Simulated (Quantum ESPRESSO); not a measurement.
Crystal: TaTe.

```
Ta Te
1.0
     3.61695    0.00000    0.00000
     0.00000    3.61695    0.00000
     0.00000    0.00000    3.61695
Ta Te
1 1
Direct
  0.00000 0.00000 0.00000
  0.50000 0.50000 0.50000
```

The cell was built by a generator and needn't be a form met in nature.

| Quantity | Value |
| --- | --- |
| Program | Quantum ESPRESSO 7.5 |
| Task | single point |
| Functional | PBE |
| Potentials or basis | SSSP 1.3 efficiency PBE |
| Cutoff | 748 eV |
| Density cutoff | 5987 eV |
| k mesh | 7 × 7 × 7 |
| Occupations | fermi-dirac, width 0.05 eV |
| Spin | no spin polarisation |

On this cell: pressure -16.1 GPa; largest force zero by symmetry; band gap on the k mesh none (metal or under the smearing width).

The same run follows on a disturbed copy (atoms moved at random, drawn with an rms of 0.05 Å):

```
Ta Te
1.0
     3.61695    0.00000    0.00000
     0.00000    3.61695    0.00000
     0.00000    0.00000    3.61695
Ta Te
1 1
Cartesian
  -0.0202 0.0116 -0.0033
  1.8379 1.8365 1.8079
```

Question: What does the disturbed cell give?

Answer: The energy (extrapolated to zero smearing) moves by +0.5 meV/atom; pressure -16.0 GPa; largest force 0.037 eV/Å; band gap on the k mesh none (metal or under the smearing width).

Forces in eV/Å, atoms in the order of the input:
```
Ta   0.035  0.012  0.002
Te  -0.035 -0.012 -0.002
```

Stress tensor (GPa, compression positive):
```
-16.03   0.07   0.01
  0.07 -16.05   0.00
  0.01   0.00 -16.05
```

Caveats: so large a pressure means that the cell lies far from this level's equilibrium, or that cutoff or potentials fall short (some runs).

Cost: of two timed runs behind this (PBE single point; inputs of 2 atoms), the shorter took 28 s of wall time and the longer 1.7 min, on one thread of Arm Neoverse V1. Launch command of the longer: `OMP_NUM_THREADS=1 pw.x -in pw.in > pw.out`. The hosts were shared with other jobs, which can slow a run.
